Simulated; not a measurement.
Computed with an electronic-structure code, DFT PBE, scalar-relativistic, plane waves, PAW. Settings: cutoff 420 eV, Γ-centred meshes spaced at most about 0.3 Å⁻¹, and about 0.25 Å⁻¹ or finer for metals (2π included), Gaussian smearing. No spin polarisation.

All energies are static (0 K, no zero-point motion).

Problem. Order these relaxed structures of Cd4O3 by energy, lowest first, with the energy over the lowest of them.
A. Space group P-43m (No. 215), cubic, a = 4.926 Å. Around Cd lie 3 O at 2.22 Å; O is surrounded by 4 Cd at 2.22 Å.
B. Space group P4/mmm (No. 123), tetragonal, a = 3.301 Å, c = 10.179 Å. Cd on a site of symmetry 4mm is surrounded by 5 O at 2.33–2.44 Å; Cd on a site of symmetry 4/mmm has 6 O at 2.33–2.43 Å; Cd on a second site of symmetry 4/mmm has 2 O at 2.66 Å; around O on a site of symmetry 4mm lie 5 Cd at 2.33–2.43 Å and 1 Cd at 2.66 Å; 1 more site not described.
C. Space group P-3m1 (No. 164), trigonal, a = 3.291 Å, c = 11.173 Å. Cd on its first site is surrounded by 6 O at 2.38–2.44 Å; Cd on its second site has 3 O at 2.39 Å; O on a site of symmetry 3m is surrounded by 6 Cd at 2.39–2.44 Å; around O on a site of symmetry -3m lie 6 Cd at 2.38 Å.

Solution. A (0 meV/atom), B (51 meV/atom), C (63 meV/atom). Counting O atoms around Cd (those within 1.25 times the shortest such distance or 1.15 times the sum of covalent radii, 1.27 where that leaves under three; the shortest distance is added where it exceeds 1.18 times the sum of covalent radii; a slash parts the counts of unlike sites): A has Cd 3; B has Cd 2 from 2.7 Å/5/6; C has Cd 3/6. All come from invented guesses. The lowest form computed isn't among them: it has space group R-3m (No. 166), 15.0 Å³/atom and lies 5 meV/atom below the best shown.

For metals, differences of a few meV/atom aren't resolved. Cells relaxed within their symmetry can be saddle points. Some candidate types were left out of the draw beforehand, so a known form may be missing.
